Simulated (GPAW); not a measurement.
Crystal: CuO.

```
Cu O
1.0
     2.83633    0.00000    0.00000
    -1.41816    2.45633    0.00000
     0.00000    0.00000    2.76811
Cu O
1 1
Direct
  0.00000 0.00000 0.00000
  0.66667 0.33333 0.50000
```

Measurements of this composition are mostly on another form, of space group No. 15.

- Program: GPAW 26.7.0
- Task: single point
- Functional: PBE
- Potentials or basis: GPAW PAW data sets (gpaw-data 1.2.1)
- Cutoff: 800 eV
- Basis: pw
- k mesh: 11 × 11 × 10
- Occupations: fermi-dirac, width 0.05 eV
- Spin: no spin polarisation

On this cell: pressure 0.6 GPa; largest force under 0.003 eV/Å; band gap on the k mesh none (metal or under the smearing width).

The same run follows on a disturbed copy (atoms moved at random, drawn with an rms of 0.05 Å):

```
CELL_PARAMETERS angstrom
2.83633 0.00000 0.00000
-1.41816 2.45633 0.00000
0.00000 0.00000 2.76811
ATOMIC_POSITIONS crystal
Cu 0.01187 0.00460 0.98089
O 0.64528 0.32784 0.50761
```

Q: What changes?

A: The energy (extrapolated to zero smearing) moves by +4.3 meV/atom; pressure 1.7 GPa; largest force 0.321 eV/Å; band gap on the k mesh none (metal or under the smearing width).

Forces on the atoms (eV/Å):
```
Cu   0.018 -0.040  0.318
O   -0.018  0.040 -0.318
```

Stress tensor (GPa, compression positive):
```
 5.16 -0.13 -0.87
-0.13  4.63 -0.32
-0.87 -0.32 -4.83
```

Caveats: with this Cu data set, volumes or pressures lay over 1.5 % or 2 GPa off other programs in two to four cells of ten; an odd number of electrons without spin polarisation forces a metal; a magnetic or distorted state may lie lower; the run has no spin polarisation; semilocal functionals often make such compounds metallic where correlation or magnetic order opens a gap, which also shifts bond lengths.

Of two timed runs behind this (PBE single point; inputs of 2 atoms), the shorter took 32 s of wall time and the longer 3.2 min, on one thread of Arm Neoverse V1. The hosts were shared with other jobs, which can slow a run.
